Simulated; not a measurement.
Nb, simple cubic: geometry optimisation

The calculation used DFT, revPBE, plane waves (420 eV) with PAW, scalar-relativistic. (PAW data from PBE, frozen cores regenerated.)

k-point mesh 12×12×12, Fermi-Dirac smearing 0.1 eV, no spin polarisation. Cell and atoms relax.

Starting structure:

```yaml
crystal:
  lattice:
    - [2.6875991705, 0.0, 0.0]
    - [0.0, 2.6875991705, 0.0]
    - [0.0, 0.0, 2.6875991705]
  atoms:
    - { symbol: Nb, position: [0.0, 0.0, 0.0] }
hamiltonian:
  xc: revpbe
  pseudopotentials:
    kind: paw
    paw:
      Nb: "pseudopotentials/Nb.paw"
basis:
  ecutwfc: 420
  fft_grid_basis: typed
kpoints:
  mp_grid: { grid: [12, 12, 12], shift: [0, 0, 0] }
magnetization:
  spin_polarized: false
scf:
  occupations: { method: fermi_dirac, width: 0.1 }
relax:
  max_steps: 60
  f_tol: 0.01
  cell: {}
```

Question: What cell does the relaxation end in?

Answer: Pm-3m with a = 2.733 Å; 20.41 Å³ per atom against 19.41 at the start (5.1 %).

Question: How much energy does the relaxation gain?

Answer: 20.7 meV per atom.

Run time: the revPBE relaxation behind this took 3.9 s of wall time on 2 threads (processor not recorded). The program was a development build.
